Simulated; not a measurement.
# Mn₄B: start and end of a relaxation

Recipe of this trial structure of Mn₄B: random cell by space group and Wyckoff sites (Im-3m, No. 229). Lengths were set from tabulated atomic sizes, so they are only a guess.

POSCAR.start

```
Mn B
1.0
    -2.42004    2.42004    2.42004
     2.42004   -2.42004    2.42004
     2.42004    2.42004   -2.42004
Mn B
4 1
Direct
  0.50000 0.50000 0.50000
  0.00000 0.00000 0.50000
  0.00000 0.50000 0.00000
  0.50000 0.00000 0.00000
  0.00000 0.00000 0.00000
```

Theory: DFT PBE, scalar-relativistic, plane waves, PAW. Cutoff 420 eV, Gaussian smearing, Γ-centred meshes. Cell and atoms relax first on a coarse mesh and then on a finer one. In between, the cell is made exact in the group found at 0.06 Å. In metals the finer mesh still leaves noise of several meV/atom or more. The steps can't lower the symmetry of their start, moments included. Collinear spin, starting moments 4 -4 4 4 0 μB in the order of the atoms.

POSCAR.end

```
Mn B
1.0
     3.85438    0.00000    0.00000
     0.00000    3.85438    0.00000
     0.00000    0.00000    3.85438
Mn B
4 1
Direct
  0.50000 0.00000 0.00000
  0.00000 0.50000 0.00000
  0.00000 0.00000 0.50000
  0.50000 0.50000 0.50000
  0.00000 0.00000 0.00000
```

The symmetry goes from Im-3m (No. 229) to Pm-3m (No. 221). The volume per atom grows by 1.0 %, from 11.3 to 11.5 Å³. The shortest distance goes from 2.10 Å (Mn–B) to 1.93 Å (Mn–B). The energy falls by about 0.41 eV/atom (the start's value is from the coarse mesh). The end is written in a standard setting, so origin, axes and order of atoms can differ from the start's.

```json
{
 "Volume per atom": "11.45 Å³",
 "Density": "6.69 g/cm³",
 "Formation energy": "+0.10 eV/atom",
 "Gap on the 10×10×10 mesh of the 5-atom cell": "0 eV (a metal)",
 "Net moment per atom": "0.32 μB",
 "Moment by site": "Mn 1.5 (×3), -3.5; B -0.1 μB"
}
```

Energies over the elements count from the elements' standard structures at the same level, with no fitted energy shifts. A positive value: parting into the elements would lower its energy.

The last run used collinear spin and Gaussian smearing of 0.10 eV. Another magnetic order may lie lower. Symmetry constrained the relaxation, so the result can be a saddle point. In all, the 3 runs took 7 min on 1 thread of Intel(R) Xeon(R) Platinum 8259CL CPU @ 2.50GHz (Skylake/Cascade Lake) (shared host). Site moments count only spheres around the atoms; the net moment includes the space between them.
